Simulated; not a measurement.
Level of theory: DFT PBE, scalar-relativistic, plane waves, PAW. All cells share a 420 eV cutoff and Γ-centred k meshes spaced about 0.3 Å⁻¹ or finer (0.25 for metals, 2π included). No spin polarisation.

These are static total energies at zero pressure.

Compare these two cells of ScB₂P₃, each relaxed at this level.

1.

```
CELL_PARAMETERS angstrom
3.22039 0.00000 0.00000
-1.61019 2.78894 0.00000
0.00000 0.00000 9.81904
ATOMIC_POSITIONS crystal
Sc 0.33333 0.66667 0.69492
B 0.00000 0.00000 0.03787
B 0.66667 0.33333 0.30655
P 0.00000 0.00000 0.23824
P 0.66667 0.33333 0.50268
P 0.33333 0.66667 0.96975
```

2.

```
CELL_PARAMETERS angstrom
5.42580 -3.09997 0.00000
5.42580 3.09997 0.00000
0.00000 0.00000 5.35212
ATOMIC_POSITIONS crystal
Sc 0.18482 0.81518 0.40161
Sc 0.81518 0.18482 0.90161
B 0.51479 0.83526 0.04085
B 0.16474 0.48521 0.04085
B 0.83526 0.51479 0.54085
B 0.48521 0.16474 0.54085
P 0.76013 0.23987 0.41983
P 0.57820 0.83563 0.40343
P 0.16437 0.42180 0.40343
P 0.23987 0.76013 0.91983
P 0.83563 0.57820 0.90343
P 0.42180 0.16437 0.90343
```

Question: Which form is favoured at zero pressure, and by what margin per atom?

Answer: Cell 2 is lower, by 120 meV/atom. Cell 1 has space group P3m1 (No. 156), 14.7 Å³/atom and no gap on its mesh; cell 2 has Sc and B ordered on wurtzite sites, space group Cmc2_1 (No. 36), 15.0 Å³/atom and no gap. Counting P atoms around B and Sc (those within 1.25 times the shortest such distance or 1.15 times the sum of covalent radii), cell 1 has Sc 4, B 4 and cell 2 has Sc 5, B 4. Both come from trial cells of a structure search, whose lowest cell (P3m1, 13.7 Å³/atom) lies 71 meV/atom below the lower of the two.

Trial moments fell under 0.15 μB along the way in P3m1 and Cmc2_1; another start might hold them. With atoms moved at random, cell 2 came back. Cell 1 had no clear such test and can be a saddle point. Some types were kept out of the candidates beforehand, so the set may lack a known form.

Wall-clock times with 6 to 12 atoms in the input, where recorded: PBE single point (2 runs), 7.4 to 32 s each; PBE cell relaxation (3 runs), 30 s to 2.2 min each. They ran on one thread of Intel Xeon 6975P-C (Granite Rapids). Launch command: `dft run input.yaml --threads 1 --pin off --max-ram 2560MiB --backend cpu --events-out ev --progress --plain --runs-dir out`. The times give a sense of scale, and aren't a controlled comparison. The hosts were shared, so the times are rough. The program was a development build.
